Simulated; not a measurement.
AlGa₃Sb₄ (P-43m) at 2 levels of theory

One geometry, relaxed with PBE; plane waves with PAW potentials, scalar-relativistic. No spin polarisation. Gaps are the least over mesh and band path; pressure is positive in compression.

Space group P-43m (No. 215). a = 6.216 Å, b = 6.216 Å, c = 6.216 Å, α = 90.00°, β = 90.00°, γ = 90.00°
| atom | site | symmetry | x | y | z |
| --- | --- | --- | --- | --- | --- |
| Al | 1b | -43m | 0.5000 | 0.5000 | 0.5000 |
| Ga | 3d | -42.m | 0.5000 | 0.0000 | 0.0000 |
| Sb | 4e | .3m | 0.7501 | 0.7501 | 0.2499 |

```tsv
level	cutoff (eV)	k mesh	gap (eV)	pressure (GPa)
PBE	420	6×6×6	0.05	0.0
```

What comes out on the same cell with r2SCAN?

```json
{"level": "r2SCAN", "cutoff (eV)": "500", "k mesh": "6×6×6", "gap (eV)": "0.47", "pressure (GPa)": "-1.7"}
```

Spin-orbit coupling matters for the bands of heavy elements and is left out.

The cell was found from a structure generator's guess, not taken from experiment.

Wall times with 8 atoms in the input, where recorded: PBE cell relaxation, 64 s; PBE single point, 2.4 min; r2SCAN single point, 3 min. They ran on one thread of Intel Xeon 6975P-C (Granite Rapids). This isn't a like-for-like benchmark. The hosts were shared, so the times are rough. The program was a development build.
